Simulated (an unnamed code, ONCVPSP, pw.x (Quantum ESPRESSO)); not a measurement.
## arsenic (As): does the ONCV potential hold in the solid?

As (Z = 33), optimised norm-conserving Vanderbilt (ONCV), made with ONCVPSP 4.0.1 (PBE, scalar-relativistic). Core [Ar] 3d10, reference 4s1.5 4p3.5. Waves: 4s: rc 1.65 bohr, ncon 3, nbas 7, qcut 4.4 1/bohr, 2 projectors, debl 3.2 Ha; 4p: rc 1.85 bohr, ncon 4, nbas 8, qcut 4.7 1/bohr, 2 projectors, debl 1.8 Ha; d scattering state at 0.19 Ha: rc 1.95 bohr, ncon 3, nbas 8, qcut 4.6 1/bohr, 2 projectors, debl 2.2 Ha. Local part: polynomial inside 1.10 bohr (lpopt 5, dvloc0 0 Ha). Core correction: polynomial model core, fcfact 0.35.

Atomic tests: cutoffs needed: 9.1 Ha and 32 Ha (the cutoffs (Ha) at which the residual kinetic energy of the hardest occupied pseudo-wave falls to 1 and 0.1 mHa per electron) The cutoffs count occupied waves only; projector 2 of the d channel, the hardest unoccupied one, needs 86 Ha at the loose tolerance.; ghost test: no bound ghost flagged; GHOST(+) flagged for s at 62.6 eV, p at 157.8 eV; largest excitation error: -19 meV (all-electron minus pseudo) for 4s2 4p1, out of 4 test configurations.

Crystal test: sc As in pw.x 7.5, no spin, 12³ k-points, Fermi–Dirac smearing 0.01 Ry, cutoffs 75/300 Ry. The reference is all-electron LAPW (unnamed code) with the same functional, mesh and smearing; V0 and B0 come from Birch–Murnaghan fits to the pressures at five volumes. Errors are pseudo minus all-electron; Δ is the rms difference of the E(V) curves that follow from these fits, minima aligned, over ±6 % about the mean V0. Mesh and smearing are coarse, so the numbers serve the comparison and aren't converged zero-temperature values; the lattice is a test structure that the element need not adopt.

```csv
V (Å³/atom),P all-electron (GPa),P pseudo (GPa)
19.489,3.99,3.73
20.002,1.74,1.49
20.515,-0.24,-0.47
21.028,-1.98,-2.19
21.541,-3.51,-3.71
```

All-electron: a0 = 2.735 Å (V0 = 20.45 Å³/atom), B0 = 75.1 GPa.

Pseudopotential: mean pressure error (GPa): -0.23; a0 (Å): 2.732; a0 error (%): -0.10; B0 error (%): +0.5; Δ (meV/atom): 1.0.

Problem. At the middle volume, how do free energy and pressure move when the wave cutoff is lowered (ecutrho kept at four times it)?

Solution.

```json
{"cutoff (Ry)": "34", "shift of F (meV/atom)": "+11.1", "shift of P (GPa)": "-0.12"}
{"cutoff (Ry)": "45", "shift of F (meV/atom)": "+6.5", "shift of P (GPa)": "+0.03"}
{"cutoff (Ry)": "60", "shift of F (meV/atom)": "+2.0", "shift of P (GPa)": "-0.08"}
```

The run at the middle volume (84 k-points, 6 iterations) took about 11 s on one core of a shared host (AMD EPYC 7R43 64-Core Processor, 256 threads, 1004 GiB, load 102).
